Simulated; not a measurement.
K3Sb in the BiF3 structure, relaxed with r2SCAN, was run in a plane-wave code under altered settings. All numbers are computed, without spin polarisation but where a row says otherwise.

```
K Sb
1.0
     0.00000    4.22473    4.22473
     4.22473    0.00000    4.22473
     4.22473    4.22473    0.00000
K Sb
3 1
Direct
  0.25000 0.25000 0.25000
  0.75000 0.75000 0.75000
  0.50000 0.50000 0.50000
  0.00000 0.00000 0.00000
```

The base run's other keys:
```yaml
kpoints:
  mp_grid: { grid: [2, 2, 2] }
hamiltonian:
  xc: hse06
scf:
  occupations: { method: fixed }
  n_extra_bands: 5
```

It takes 13 iterations with 2891 plane waves at 420 eV and 3 k points, and leaves a mean stress of +0.07 GPa. The gap over this mesh is 1.389 eV.

Outcomes, with energy and stress as changes against the base:

| setting | outcome | ΔF (meV/atom) | Δ mean stress (GPa) | gap on the mesh (eV) | iterations |
| --- | --- | --- | --- | --- | --- |
| PBE hybrid, exx coeff 0.5, omega 0.2078 1/Å | converged | – | -0.3 | 2.108 | 18 |
| PBE hybrid, exx coeff 1.5, omega 0.1 1/Å | refused | – | – | – | – |
| scf.mixing.beta: 1.0 | converged | 0.0 | 0.0 | 1.389 | 12 |
| basis.ecutrho_ratio: 2 | converged, warned | +0.2 | 0.0 | 1.389 | 13 |

A dash marks a value that wasn't obtained or can't be compared. Stress is positive in compression. The base's mesh is coarse for a hybrid, so its own values aren't converged.

- PBE hybrid, exx coeff 0.5, omega 0.2078 1/Å. That is 50 % exact exchange, screened with ω = 0.2078 1/Å, against HSE06's 25 % screened at 0.208 1/Å. The mean stress moves by -0.3 GPa and the gap on the mesh by +0.719 eV (to 2.108). Totals of different functionals aren't comparable. The program warns that on this mesh the truncation of the exchange isn't bounded, so part of the change can be an error of the mesh.
- PBE hybrid, exx coeff 1.5, omega 0.1 1/Å. The input is refused before any iteration. Error: invalid value for `hamiltonian.xc.exx.coeff`: must be finite and in (0, 1]; got 1.5
- basis.ecutrho_ratio: 2. Energy, stress and gap stay within 1 meV an atom, 0.1 GPa and 0.005 eV of the base. The result hardly depends on this setting here. Warned: cutoff below recommended.

Within 1 meV an atom, 0.1 GPa and 0.005 eV of the base stay: scf.mixing.beta: 1.0; basis.ecutrho_ratio: 2.

Spin-orbit coupling is left out, which matters wherever the heavy atoms make up the band edges.

The program warns that its thresholds are loose for a hybrid's stress.

The meshes of the hybrids are coarse, so their gaps aren't converged to the digits shown.

Cost: 4 of the runs behind this (inputs of 4 atoms) took 6.6 to 9 s of wall time each, on 4 threads (processor not recorded). Of these: HSE06 single point, 7.7 s. Launch command: `dft run input.yaml --threads 4 --pin off --max-ram 3686MiB --backend cpu --events-out ev --progress --plain --runs-dir out`. The program was a development build.
